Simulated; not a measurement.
# YAs (rocksalt): a single-point run

Aim: a sound single-point run of YAs (rocksalt). The structure is shown as the input types it.

Method: DFT PBE, scalar-relativistic, plane waves, PAW.

## 1. Starting point

The structure is cubic, space group Fm-3m (No. 225). Conventional cell: a = 5.826 Å, b = 5.826 Å, c = 5.826 Å, α = 90.00°, β = 90.00°, γ = 90.00°. Y (site symmetry m-3m) is surrounded by 6 As at 2.91 Å. Around As (site symmetry m-3m) lie 6 Y at 2.91 Å.

As a file:

```cif
data_structure
_symmetry_space_group_name_H-M 'P 1'
_symmetry_Int_Tables_number 1
_cell_length_a 4.1196
_cell_length_b 4.1196
_cell_length_c 4.1196
_cell_angle_alpha 60.000
_cell_angle_beta 60.000
_cell_angle_gamma 60.000
_cell_volume 49.44
loop_
_atom_site_label
_atom_site_type_symbol
_atom_site_fract_x
_atom_site_fract_y
_atom_site_fract_z
_atom_site_occupancy
Y1 Y 0.50000 0.50000 0.50000 1
As1 As 0.00000 0.00000 0.00000 1
```

## 2. The run

Contents of input.yaml:

```yaml
crystal:
  lattice:
    - [0.0, 2.9130220291, 2.9130220291]
    - [2.9130220291, 0.0, 2.9130220291]
    - [2.9130220291, 2.9130220291, 0.0]
  atoms:
    - { symbol: "Y", position: [0.5, 0.5, 0.5] }
    - { symbol: As, position: [0.0, 0.0, 0.0] }
basis:
  ecutwfc: 420
  ecutrho_ratio: 4
kpoints:
  mp_grid: { grid: [10, 10, 10] }
hamiltonian:
  xc: pbe
scf:
  occupations: { method: fixed }
  max_iter: 75
output:
  forces: true
  stress: true
```

The run is started by

```console
$ dft run input.yaml --threads 2 --pin off --max-ram 2662MiB --backend cpu --events-out ev --progress --plain --runs-dir out
```

Q: Will this input give a usable result? If not, why, and what should change?

The run converged and reported no error, with warnings (band overlap at count, metallic iterate). Convergence says nothing about whether the input makes sense.

Look at the input: scf.occupations.method is fixed; scf.occupations.width is missing. The risk: fixed occupations where they can't hold. It still converged here, which does not make the setting sound.

The test: set scf.occupations.method to gaussian and scf.occupations.width to 0.05.

Timing: of two timed runs behind this (inputs of 2 atoms), the shorter took 1.1 s of wall time and the longer 1.3 s, on 2 threads of Arm Neoverse V2. For example: PBE single point, 1.1 s. The hosts were shared, so the times are rough. The program was a development build.
